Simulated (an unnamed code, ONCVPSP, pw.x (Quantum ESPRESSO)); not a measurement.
What a changed setting does to a pw.x run (bcc W)

Potential: optimised norm-conserving Vanderbilt (ONCV), ONCVPSP 4.0.1.1 (patched build), LDA (Perdew-Wang 92); core [Kr] 4d10 4f14, reference 5s2 5p6 5d4 6s2; waves: 5s+6s: rc 1.80 bohr, ncon 4, nbas 7, qcut 7.3 1/bohr, 2 projectors; 5p: rc 2.05 bohr, ncon 4, nbas 8, qcut 6.6 1/bohr, 2 projectors, debl 1 Ha; 5d: rc 2.20 bohr, ncon 4, nbas 9, qcut 7.8 1/bohr, 2 projectors, debl 3.2 Ha; local part: polynomial inside 1.45 bohr (lpopt 1, dvloc0 0 Ha); core correction: Teter function, fcfact 4.9, rcfact 1.65. In the p channel the program set the typed energies aside and used -1.594, 0.250 Ha.

The reference run (k-mesh 15³, cutoffs 50/200 Ry, Fermi–Dirac 0.01 Ry, mixing_beta 0.4, conv_thr 1e-9, no spin) gives -4.14 GPa at 15.430 Å³/atom, where all-electron LAPW gives -0.34 GPa. This run, with its own iteration cap, changes electron_maxstep to 6, a wrong or extreme entry chosen on purpose.

```
&control
  calculation='scf', prefix='x', pseudo_dir='./', outdir='./tmp', tstress=.true., disk_io='none'
/
&system
  ibrav=0, nat=1, ntyp=1, ecutwfc=50, ecutrho=200, nbnd=15,
  occupations='smearing', smearing='fd', degauss=0.01
/
&electrons
  conv_thr=1e-09, mixing_beta=0.4, electron_maxstep=6
/
ATOMIC_SPECIES
W 1.0 W.UPF
CELL_PARAMETERS angstrom
  -1.56832228 1.56832228 1.56832228
  1.56832228 -1.56832228 1.56832228
  1.56832228 1.56832228 -1.56832228
ATOMIC_POSITIONS crystal
W 0.0000 0.0000 0.0000
K_POINTS automatic
15 15 15 0 0 0
```

```bash
pw.x < W.scf.in > W.scf.out
```

**Question.** How does the run end?

**Answer.** It does not reach self-consistency within its iteration cap.

```
Message from routine setup:
     using ibrav=0 with symmetry is DISCOURAGED, use correct ibrav instead
     lattice parameter (alat)  =       5.1333  a.u.
     unit-cell volume          =     104.1268 (a.u.)^3
     number of electrons       =        14.00
     number of Kohn-Sham states=           15
     kinetic-energy cutoff     =      50.0000  Ry
     charge density cutoff     =     200.0000  Ry
     scf convergence threshold =      1.0E-09
     Exchange-correlation= SLA  PW   NOGX NOGC
     number of k points=   120  Fermi-Dirac smearing, width (Ry)=  0.0100
     iteration #  1     ecut=    50.00 Ry     beta= 0.40
     total energy              =    -161.89424246 Ry
     estimated scf accuracy    <       0.03605326 Ry
     iteration #  2     ecut=    50.00 Ry     beta= 0.40
     total energy              =    -161.89434820 Ry
     estimated scf accuracy    <       0.00538638 Ry
     iteration #  3     ecut=    50.00 Ry     beta= 0.40
     total energy              =    -161.89494267 Ry
     estimated scf accuracy    <       0.00030904 Ry
     iteration #  4     ecut=    50.00 Ry     beta= 0.40
     total energy              =    -161.89496156 Ry
     estimated scf accuracy    <       0.00000460 Ry
     iteration #  5     ecut=    50.00 Ry     beta= 0.40
     total energy              =    -161.89496265 Ry
     estimated scf accuracy    <       0.00000020 Ry
     iteration #  6     ecut=    50.00 Ry     beta= 0.40
     total energy              =    -161.89496266 Ry
     estimated scf accuracy    <          5.6E-09 Ry
     convergence NOT achieved after   6 iterations: stopping
     Message from routine punch:
     Nothing written, as per user request (disk_io='none')
```

The run took about 8.2 s on one core of a shared host (Intel(R) Xeon(R) Platinum 8488C, 96 threads, 744 GiB, load 26).

The version of Quantum ESPRESSO was 7.5.
